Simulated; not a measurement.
Fe started on a Ga site in wurtzite GaN, 96 atoms, charge −1

These are results of an electronic-structure code, DFT, PBEsol, PAW, plane waves, not measurements.

Command:

```sh
dft run in.yaml --threads 32 --pin off --max-ram 171000MiB --runs-dir r --events-out ev --progress --plain --backend cuda --devices 0,
```

The input less its lattice and atoms (starting moments on atoms near the defect: 4 μB in all):

```yaml
crystal:
  symmetry: { detect: false }
kpoints:
  mp_grid: { grid: [1, 1, 1], shift: [0.25, 0.25, 0.25] }
hamiltonian:
  xc: pbesol
total_charge: -1
magnetization:
  spin_polarized: true
scf:
  occupations: { method: fermi_dirac, width: 0.01 }
relax:
  f_tol: 0.03
  max_steps: 80
  escape_saddle: false
  adjacent_minimum: "off"
output:
  forces: true
  eigenvalues: true
  populations: true
  charged_corrections: { epsilon: 9.5 }
```

Start:

```xyz
96
Lattice="9.5482 0.0000 0.0000 0.0000 11.0254 0.0000 0.0000 0.0000 10.3712" Properties=species:S:1:pos:R:3 pbc="T T T"
Ga    1.5629    0.9191    2.5712
Ga    1.5660    0.9346    7.7360
Ga    9.5476    3.6687    2.5681
Ga    0.0149    3.6591    7.8223
Ga    4.7858    0.9048    2.6085
Ga    4.7883    0.9237    7.7251
Ga    3.1792    3.6749    2.5921
Ga    3.1946    3.7001    7.7988
Ga    1.6231    6.4223    2.6107
Ga    1.5917    6.4826    7.7616
Ga    9.5461    9.1381    2.6205
Ga    0.0269    9.1760    7.8105
Ga    7.9452    0.9340    2.5651
Ga    7.9952    0.9488    7.7750
Ga    6.3380    3.6932    2.5878
Ga    6.4113    3.6934    7.7908
Ga    4.7799    6.4606    2.5594
Ga    4.7623    6.4030    7.7963
Ga    3.1774    9.1732    2.6386
Ga    3.1911    9.1877    7.7503
Ga    7.9431    6.4237    2.5848
Ga    7.9397    6.4801    7.8055
Ga    6.3615    9.1768    2.5492
Ga    6.3628    9.2001    7.7585
Ga    9.5156    1.8342    5.1887
Ga    0.0248    1.8355    0.0019
Ga    3.1705    1.8637    5.1577
Ga    3.2040    1.8453   10.3501
Ga    1.6139    4.6231    5.1922
Ga    1.5739    4.6296    0.0013
Ga    9.5408    7.3493    5.2116
Ga    9.5480    7.3559    0.0461
Ga    6.3291    1.8369    5.1874
Ga    6.3688    1.8690    0.0044
Ga    4.7453    4.6268   10.3691
Ga    3.1957    7.3595    5.1856
Ga    3.1915    7.3515   10.3703
Ga    1.5993   10.0985    5.1697
Ga    1.6020   10.0982    0.0009
Ga    7.9821    4.5865    5.2229
Ga    7.9386    4.6035    0.0137
Ga    6.3782    7.3646    5.1489
Ga    6.3204    7.3599   10.3571
Ga    4.7859   10.0994    5.1859
Ga    4.7473   10.1094    0.0028
Ga    7.9901   10.1139    5.2052
Ga    7.9484   10.1043    0.0199
N     9.5353    1.8608    1.9508
N     0.0087    1.8382    7.1017
N     3.1732    1.7960    1.9411
N     3.1567    1.8007    7.1603
N     1.5651    4.6062    1.9405
N     1.6271    4.5947    7.1228
N     9.5323    7.3179    1.9578
N     9.5325    7.3532    7.1113
N     6.3788    1.8431    1.9541
N     6.3797    1.8429    7.0809
N     4.7421    4.6046    1.9451
N     4.7695    4.5792    7.1370
N     3.1877    7.3480    1.9433
N     3.1788    7.3313    7.1143
N     1.5674   10.0715    1.9256
N     1.5939   10.0957    7.1316
N     7.9340    4.5789    1.9527
N     7.9738    4.6491    7.0895
N     6.3604    7.3534    1.9750
N     6.3635    7.3833    7.1511
N     4.7777   10.0934    1.9441
N     4.7561   10.0586    7.1226
N     7.9513   10.0977    1.9418
N     7.9750   10.0939    7.1017
N     1.6011    0.9095    4.5634
N     1.5841    0.9099    9.7485
N     9.5353    3.6845    4.5814
N     9.5347    3.6707    9.7545
N     4.7762    0.9275    4.5457
N     4.7649    0.9167    9.7409
N     3.1735    3.6464    4.5221
N     3.1963    3.6574    9.7087
N     1.6235    6.4646    4.5238
N     1.5533    6.4470    9.7149
N     0.0104    9.1813    4.5396
N     9.5413    9.2139    9.7419
N     7.9380    0.9125    4.5434
N     7.9315    0.9145    9.7204
N     6.3617    3.6710    4.5602
N     6.3872    3.6552    9.7184
N     4.8001    6.4454    4.5371
N     4.7590    6.4231    9.6995
N     3.1801    9.1886    4.5624
N     3.1764    9.1989    9.6836
N     7.9847    6.4466    4.5467
N     7.9961    6.4210    9.6855
N     6.3525    9.2374    4.5162
N     6.3479    9.1951    9.7555
Fe    4.7705    4.6300    5.1947
```

Steps:

| step | energy less the first (eV) | largest force component (eV/Å) |
| --- | --- | --- |
| start | 0.000 | 1.741 |
| 1 | -0.867 | 0.939 |
| 2 | -1.237 | 0.178 |
| 3 | -1.243 | 0.015 |
| 4 | -1.243 | 0.015 |

End:

```
Ga N Fe
1.0
     9.54824    0.00000    0.00000
     0.00000   11.02535    0.00000
     0.00000    0.00000   10.37124
Ga N Fe
47 48 1
Direct
  0.16672 0.08383 0.25025
  0.16664 0.08390 0.74933
  0.99989 0.33413 0.25048
  0.99981 0.33396 0.74899
  0.49986 0.08358 0.25001
  0.49983 0.08402 0.74902
  0.33322 0.33355 0.25087
  0.33452 0.33429 0.74923
  0.16675 0.58336 0.24993
  0.16701 0.58325 0.74903
  0.99987 0.83346 0.24986
  0.99986 0.83327 0.74968
  0.83303 0.08388 0.25024
  0.83304 0.08391 0.74931
  0.66657 0.33354 0.25074
  0.66506 0.33429 0.74916
  0.49989 0.58353 0.25093
  0.49982 0.58234 0.74924
  0.33314 0.83320 0.25017
  0.33325 0.83337 0.74931
  0.83300 0.58338 0.24992
  0.83272 0.58326 0.74904
  0.66660 0.83324 0.25013
  0.66644 0.83338 0.74933
  0.99992 0.16770 0.49901
  0.99992 0.16718 0.99975
  0.33306 0.16814 0.49897
  0.33322 0.16689 0.99969
  0.16842 0.41609 0.49903
  0.16659 0.41680 0.99964
  0.99990 0.66595 0.49942
  0.99993 0.66649 0.99969
  0.66670 0.16823 0.49892
  0.66662 0.16690 0.99967
  0.49992 0.41690 0.99901
  0.33472 0.66635 0.49899
  0.33326 0.66689 0.99972
  0.16610 0.91680 0.49972
  0.16655 0.91694 0.99977
  0.83139 0.41604 0.49899
  0.83326 0.41680 0.99962
  0.66524 0.66646 0.49901
  0.66660 0.66690 0.99970
  0.49992 0.91695 0.49922
  0.49991 0.91697 0.99970
  0.83370 0.91689 0.49972
  0.83329 0.91696 0.99977
  0.99994 0.16712 0.18801
  0.99989 0.16696 0.68778
  0.33336 0.16620 0.18744
  0.33300 0.16674 0.68794
  0.16623 0.41722 0.18732
  0.16656 0.41679 0.68795
  0.99994 0.66695 0.18790
  0.99991 0.66678 0.68796
  0.66647 0.16619 0.18740
  0.66677 0.16676 0.68789
  0.49993 0.41691 0.18720
  0.49979 0.41707 0.69385
  0.33266 0.66708 0.18745
  0.33321 0.66724 0.68793
  0.16648 0.91695 0.18795
  0.16631 0.91688 0.68825
  0.83369 0.41726 0.18729
  0.83317 0.41681 0.68793
  0.66719 0.66712 0.18742
  0.66658 0.66724 0.68797
  0.49990 0.91659 0.18797
  0.49989 0.91696 0.68786
  0.83339 0.91698 0.18795
  0.83348 0.91688 0.68824
  0.16564 0.08254 0.43818
  0.16622 0.08341 0.93785
  0.99984 0.33419 0.43825
  0.99984 0.33351 0.93754
  0.49982 0.08332 0.43804
  0.49983 0.08339 0.93758
  0.32866 0.33082 0.43582
  0.33242 0.33306 0.93869
  0.16664 0.58364 0.43799
  0.16645 0.58360 0.93755
  0.99980 0.83280 0.43809
  0.99982 0.83336 0.93809
  0.83399 0.08269 0.43819
  0.83344 0.08342 0.93782
  0.67103 0.33087 0.43563
  0.66725 0.33308 0.93866
  0.49997 0.58889 0.43591
  0.49983 0.58444 0.93867
  0.33232 0.83449 0.43817
  0.33305 0.83379 0.93783
  0.83308 0.58361 0.43798
  0.83322 0.58361 0.93754
  0.66737 0.83460 0.43815
  0.66659 0.83382 0.93784
  0.49992 0.41714 0.49969
```

Self-consistency was reached.

Time: 16 s of wall time on one NVIDIA GB300 with 32 processor threads, on a host shared with other runs; peak host memory 2.4 GiB.

Problem. How much energy did the relaxation gain, and which atom moved most?

Solution. 1.24 eV in 4 steps, from a start with small random displacements; atom 65 (N) moved 0.07 Å, the median atom 0.03 Å (drift of the whole cell removed).

The moment started at 4 μB and ended at 4.0 μB; no other spin state is shown. The one k point has no symmetry partners, which can distort the end along one axis.
